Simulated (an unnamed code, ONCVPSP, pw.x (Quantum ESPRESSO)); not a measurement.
# From atom to crystal: ONCV potential for silicon

ONCVPSP 4.0.1.1 (patched build) input, shortened (lines: element, Z, core and valence counts, functional; n l f; lmax; l rc ep ncon nbas qcut; lloc lpopt rc5 dvloc0; l nproj debl; icmod fcfact rcfact), PBE, scalar-relativistic:

```
  Si 14.00    3    2        4      upf
    1    0    2.00
    2    0    2.00
    2    1    6.00
    3    0    2.00
    3    1    2.00
    2
    0    1.95    0.00    3    7    3.30
    1    2.35    0.00    5    9    3.50
    2    2.55    0.10    5    9    4.10
    4    5    1.45    1.00
    0    2    3.40
    1    2    2.90
    2    2    3.10
    3    2.25    1.55
```

Atomic tests: cutoffs needed: 6.1 Ha and 34 Ha (the cutoffs (Ha) at which the residual kinetic energy of the hardest occupied pseudo-wave falls to 1 and 0.1 mHa per electron) The cutoffs count occupied waves only; projector 2 of the d channel, the hardest unoccupied one, needs 51 Ha at the loose tolerance.; ghost test: no bound ghost flagged; no localised positive-energy state flagged; largest excitation error: -57 meV (all-electron minus pseudo) for 3s1 3p0, out of 4 test configurations.

Crystal test: fcc Si in pw.x 7.5, no spin, 15³ k-points, Fermi–Dirac smearing 0.01 Ry, cutoffs 80/320 Ry. The reference is all-electron LAPW (unnamed code) with the same functional, mesh and smearing; V0 and B0 come from Birch–Murnaghan fits to the pressures at five volumes. Errors are pseudo minus all-electron; Δ is the rms difference of the E(V) curves that follow from these fits, minima aligned, over ±6 % about the mean V0. Mesh and smearing are coarse, so the numbers serve the comparison and aren't converged zero-temperature values; the lattice is a test structure that the element need not adopt.

All-electron: a0 = 3.869 Å (V0 = 14.48 Å³/atom), B0 = 82.7 GPa.

Problem. How far does the potential miss the all-electron equation of state?

Solution. mean pressure error (GPa): -0.60; a0 (Å): 3.860; a0 error (%): -0.24; B0 error (%): +0.3; Δ (meV/atom): 1.9.

```csv
V (Å³/atom),P all-electron (GPa),P pseudo (GPa)
13.704,5.12,4.41
14.064,2.56,1.91
14.425,0.32,-0.27
14.786,-1.65,-2.19
15.146,-3.38,-3.88
```

Problem. At the middle volume, how do free energy and pressure move when the wave cutoff is lowered (ecutrho kept at four times it)?

Solution.

| cutoff (Ry) | shift of F (meV/atom) | shift of P (GPa) |
| --- | --- | --- |
| 36 | +18.2 | -0.15 |
| 48 | +11.4 | +0.03 |
| 64 | +5.9 | -0.24 |

Input at the middle volume:

```
&control
  calculation='scf', prefix='x', pseudo_dir='./', outdir='./tmp', tstress=.true., disk_io='none'
/
&system
  ibrav=0, nat=1, ntyp=1, ecutwfc=80, ecutrho=320, nbnd=9,
  occupations='smearing', smearing='fd', degauss=0.01
/
&electrons
  conv_thr=1e-09, mixing_beta=0.4, electron_maxstep=70
/
ATOMIC_SPECIES
Si 1.0 Si.UPF
CELL_PARAMETERS angstrom
  0.00000000 1.93209559 1.93209559
  1.93209559 0.00000000 1.93209559
  1.93209559 1.93209559 0.00000000
ATOMIC_POSITIONS crystal
Si 0.0000 0.0000 0.0000
K_POINTS automatic
15 15 15 0 0 0
```

```bash
pw.x < Si.scf.in > Si.scf.out
```

Lines of the output:

```
Message from routine setup:
     using ibrav=0 with symmetry is DISCOURAGED, use correct ibrav instead
     lattice parameter (alat)  =       5.1635  a.u.
     unit-cell volume          =      97.3447 (a.u.)^3
     number of electrons       =         4.00
     number of Kohn-Sham states=            9
     kinetic-energy cutoff     =      80.0000  Ry
     charge density cutoff     =     320.0000  Ry
     scf convergence threshold =      1.0E-09
     Exchange-correlation= PBE
     number of k points=   120  Fermi-Dirac smearing, width (Ry)=  0.0100
     iteration #  1     ecut=    80.00 Ry     beta= 0.40
     total energy              =      -8.31756296 Ry
     estimated scf accuracy    <       0.00465703 Ry
     iteration #  2     ecut=    80.00 Ry     beta= 0.40
     total energy              =      -8.31702590 Ry
     estimated scf accuracy    <       0.00139508 Ry
     iteration #  3     ecut=    80.00 Ry     beta= 0.40
     total energy              =      -8.31710122 Ry
     estimated scf accuracy    <       0.00000458 Ry
     iteration #  4     ecut=    80.00 Ry     beta= 0.40
     total energy              =      -8.31710305 Ry
     estimated scf accuracy    <       0.00000002 Ry
     iteration #  5     ecut=    80.00 Ry     beta= 0.40
     total energy              =      -8.31710307 Ry
     estimated scf accuracy    <          6.9E-09 Ry
     iteration #  6     ecut=    80.00 Ry     beta= 0.40
     the Fermi energy is    10.7517 ev
!    total energy              =      -8.31710307 Ry
     estimated scf accuracy    <          8.8E-11 Ry
     smearing contrib. (-TS)   =      -0.00201368 Ry
     The total energy is F=E-TS. E is the sum of the following terms:
     one-electron contribution =       4.72659168 Ry
     hartree contribution      =       0.02942401 Ry
     xc contribution           =      -3.02520657 Ry
     ewald contribution        =     -10.04589850 Ry
     convergence has been achieved in   6 iterations
          total   stress  (Ry/bohr**3)                   (kbar)     P=       -2.70
     Message from routine punch:
     Nothing written, as per user request (disk_io='none')
```

The run at the middle volume (120 k-points, 6 iterations) took about 24 s on one core of a shared host (Neoverse-N1, 64 threads, 124 GiB, load 60).
